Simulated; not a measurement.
## CoSi4Ru3: competing structures

Theory: DFT PBE, scalar-relativistic, plane waves, PAW. Settings: cutoff 420 eV, Γ-centred meshes spaced at most about 0.3 Å⁻¹, and about 0.25 Å⁻¹ or finer for metals (2π included), Gaussian smearing. Spin is collinear in cells that carry moments; the others ran without spin or lost their moments.

The zero of energy is the elements' standard structures at the same level; no fitted shifts are applied.

These are static total energies at zero pressure. Only the structures computed here compete, so a lower one can exist. The k mesh leaves some 4 meV/atom of noise in the energy of each metallic cell. Another magnetic order may lie lower.

Invented guesses were relaxed alike, and ends that match in structure, energy and magnetic state were merged. ΔE counts from the first row. Coordination counts Si atoms around Co and Ru (those within 1.25 times the shortest such distance or 1.15 times the sum of covalent radii, 1.27 where that leaves under three). The ends were matched against large subsets of the Crystallography Open Database and the Materials Project, so a missing match doesn't prove that a structure is unreported.

```json
{"#": "1", "reached from": "Ru/Co ordered on a cell of SiRu", "type and space group": "P4/mmm (No. 123)", "atoms": "8", "Å³/atom": "12.2", "coordination": "Co 8, Ru 8", "ΔE (meV/atom)": "0", "gap on mesh (eV)": "0.00", "moments": "none", "in databases": "no match", "checks": "no imaginary mode at Γ (other wave vectors untested)"}
{"#": "2", "reached from": "Ru/Co ordered on a cell of SiRu", "type and space group": "P4/mmm (No. 123)", "atoms": "8", "Å³/atom": "12.3", "coordination": "Co 8, Ru 8", "ΔE (meV/atom)": "24", "gap on mesh (eV)": "0.00", "moments": "parallel, 0.6 μB", "in databases": "no match", "checks": "no imaginary mode on a 1×1×4 q mesh"}
{"#": "3", "reached from": "Ru/Co ordered on a cell of SiRu", "type and space group": "P4/mmm (No. 123)", "atoms": "8", "Å³/atom": "12.3", "coordination": "Co 8, Ru 8", "ΔE (meV/atom)": "38", "gap on mesh (eV)": "0.00", "moments": "parallel, 0.7 μB", "in databases": "no match", "checks": "-"}
{"#": "4", "reached from": "Ru/Co ordered on a cell of SiRu", "type and space group": "Im-3m (No. 229)", "atoms": "8", "Å³/atom": "12.3", "coordination": "Co 8, Ru 8", "ΔE (meV/atom)": "42", "gap on mesh (eV)": "0.00", "moments": "parallel, 0.6 μB", "in databases": "no match", "checks": "-"}
```

The lowest: Space group P4/mmm (No. 123), tetragonal, a = 2.922 Å, c = 11.434 Å. Co has 8 Si at 2.44 Å, 2 Ru at 2.77 Å and 4 Co at 2.92 Å; Si on its first site is surrounded by 4 Co at 2.44 Å, 4 Ru at 2.54 Å, 1 Si at 2.60 Å and 5 Si at 2.92–2.95 Å; around Si on its second site lie 8 Ru at 2.53–2.54 Å and 6 Si at 2.92–2.95 Å; Ru on a site of symmetry 4mm has 8 Si at 2.54 Å, 1 Co at 2.77 Å and 5 Ru at 2.92–2.95 Å; Ru on a site of symmetry 4/mmm is surrounded by 8 Si at 2.53 Å and 6 Ru at 2.92–2.95 Å. Its energy over the elements is −0.56 eV/atom. Whether it is stable depends on the other phases of the system, which aren't compared here. An observed structure of this formula, if there is one, may be missing.

```cif
data_structure
_symmetry_space_group_name_H-M 'P4/mmm'
_symmetry_Int_Tables_number 123
_cell_length_a 2.9222
_cell_length_b 2.9222
_cell_length_c 11.4335
_cell_angle_alpha 90.000
_cell_angle_beta 90.000
_cell_angle_gamma 90.000
_cell_volume 97.63
loop_
_atom_site_label
_atom_site_type_symbol
_atom_site_symmetry_multiplicity
_atom_site_Wyckoff_symbol
_atom_site_fract_x
_atom_site_fract_y
_atom_site_fract_z
_atom_site_occupancy
Co1 Co 1 a 0.00000 0.00000 0.00000 1
Si1 Si 2 h 0.50000 0.50000 0.11379 1
Si2 Si 2 h 0.50000 0.50000 0.37158 1
Ru1 Ru 2 g 0.00000 0.00000 0.24224 1
Ru2 Ru 1 b 0.00000 0.00000 0.50000 1
```

The second: Space group P4/mmm (No. 123), tetragonal, a = 5.795 Å, c = 2.924 Å. Si is surrounded by 2 Co at 2.48 Å, 6 Ru at 2.52–2.55 Å and 6 Si at 2.84–2.96 Å; around Co lie 8 Si at 2.48 Å, 4 Ru at 2.90 Å and 2 Co at 2.92 Å; Ru on a site of symmetry 4/mmm has 8 Si at 2.55 Å and 6 Ru at 2.90–2.92 Å; around Ru on a site of symmetry mmm lie 8 Si at 2.52 Å, 2 Co at 2.90 Å and 4 Ru at 2.90–2.92 Å. Counting Si atoms around Co and Ru, the first and the second both have Co 8, Ru 8. Shaken at random and relaxed again, row 1 came back. Shaken at random and relaxed again, row 2 came back. Cells without such a test can be saddle points.

```xyz
8
Lattice="5.7952 0.0000 0.0000 0.0000 5.7952 0.0000 0.0000 0.0000 2.9241" Properties=species:S:1:pos:R:3 pbc="T T T"
Si    4.3153    4.3153    1.4620
Si    4.3153    1.4799    1.4620
Si    1.4799    4.3153    1.4620
Si    1.4799    1.4799    1.4620
Co    2.8976    2.8976    0.0000
Ru    0.0000    0.0000    0.0000
Ru    0.0000    2.8976    0.0000
Ru    2.8976    0.0000    0.0000
```

Some structure types and database cells were kept out of the candidates from the start, so a known form may be missing.
